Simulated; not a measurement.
**Polymorphs of Nb₂Si₂O**

Method: DFT PBE, scalar-relativistic, plane waves, PAW. Settings: cutoff 420 eV, Γ-centred meshes spaced at most about 0.3 Å⁻¹, and about 0.25 Å⁻¹ or finer for metals (2π included), Gaussian smearing. No spin polarisation.

Formation energies are uncorrected and refer to the elements' standard structures at the same level (O₂ as a molecule).

Temperature and zero-point effects are left out. The comparison covers the computed candidates alone. For metals, differences of a few meV/atom aren't resolved. A magnetic state wasn't ruled out in cells without spin, among them C2/m, P-3m1, Cmmm, I4/mmm at 14.7 Å³/atom, I4/mmm at 16.4 Å³/atom and others.

Invented guesses were relaxed alike, and ends that match in structure were merged. ΔE counts from the first row. Coordination counts Nb or Si atoms around O (for each partner element, those within 1.25 times its shortest distance or 1.15 times the sum of covalent radii, where it is the nearest in units of that sum or under 1.3). The ends were matched against large subsets of the Crystallography Open Database and the Materials Project, so a missing match doesn't prove that a structure is unreported.

```csv
#,reached from,type and space group,atoms,Å³/atom,coordination,ΔE (meV/atom),gap on mesh (eV),in databases
1,"a relaxed cell, shaken at random and relaxed again",C2/m (No. 12),5,14.3,O 6,0,0.00,no match
2,TbAl2Ge2 type (P-3m1),P-3m1 (No. 164),5,14.4,O 6,7,0.00,no match
3,random cell,Cmmm (No. 65),5,14.1,O 6,225,0.00,no match
4,ErSi2Os2 type (I4/mmm),I4/mmm (No. 139),5,14.7,O 8,327,0.00,no match
5,NdCo2B2 type (I4/mmm),I4/mmm (No. 139),5,16.4,O 2,569,0.00,no match
6,random cell,P4/mmm (No. 123),5,19.3,O 4,782,0.00,no match
7,random cell,P6/mmm (No. 191),5,17.4,O 6,915,0.00,no match
```

The lowest: Space group C2/m (No. 12), monoclinic, a = 6.454 Å, b = 3.296 Å, c = 6.748 Å, β = 91.8°. Nb has 3 O at 2.28–2.30 Å, 3 Si at 2.64–2.73 Å, 2 Nb at 2.80 Å and 1 Si at 2.90 Å; Si has 3 Si at 2.33–2.35 Å, 3 Nb at 2.64–2.73 Å and 1 Nb at 2.90 Å; around O lie 6 Nb at 2.28–2.30 Å. Its energy over the elements is −0.54 eV/atom. It lies below the elements, which doesn't yet make it stable against other compounds or structures. An observed structure of this formula, if there is one, may be missing.

```
Nb Si O
1.0
     3.22683   -1.64779    0.00000
     3.22683    1.64779    0.00000
    -0.21084    0.00000    6.74519
Nb Si O
2 2 1
Direct
  0.68162 0.68162 0.84357
  0.31838 0.31838 0.15643
  0.65375 0.65375 0.41439
  0.34625 0.34625 0.58561
  0.00000 0.00000 0.00000
```

The second: Space group P-3m1 (No. 164), trigonal, a = 3.517 Å, c = 6.703 Å. Around Nb lie 3 O at 2.28 Å, 3 Si at 2.68 Å, 3 Nb at 2.89 Å and 1 Si at 2.90 Å; Si is surrounded by 3 Si at 2.33 Å, 3 Nb at 2.68 Å and 1 Nb at 2.90 Å; O has 6 Nb at 2.28 Å. Counting Nb or Si atoms around O, the first and the second both have O 6. The first and the second both hold Si–Si nets. The first is the arrangement of the second in a distorted form. Shaken at random and relaxed again, row 2 falls into row 1, 7 meV/atom lower, so it is a saddle point or a shallow minimum. Cells without such a test can be saddle points.

```yaml
crystal:
  lattice:
    - [3.51650, 0.00000, 0.00000]
    - [-1.75825, 3.04538, 0.00000]
    - [0.00000, 0.00000, 6.70270]
  atoms:
    - { symbol: Nb, position: [0.33333, 0.66667, 0.15385] }
    - { symbol: Nb, position: [0.66667, 0.33333, 0.84615] }
    - { symbol: Si, position: [0.33333, 0.66667, 0.58587] }
    - { symbol: Si, position: [0.66667, 0.33333, 0.41413] }
    - { symbol: O, position: [0.00000, 0.00000, 0.00000] }
```

Some structure types and database cells were kept out of the candidates from the start, so a known form may be missing.
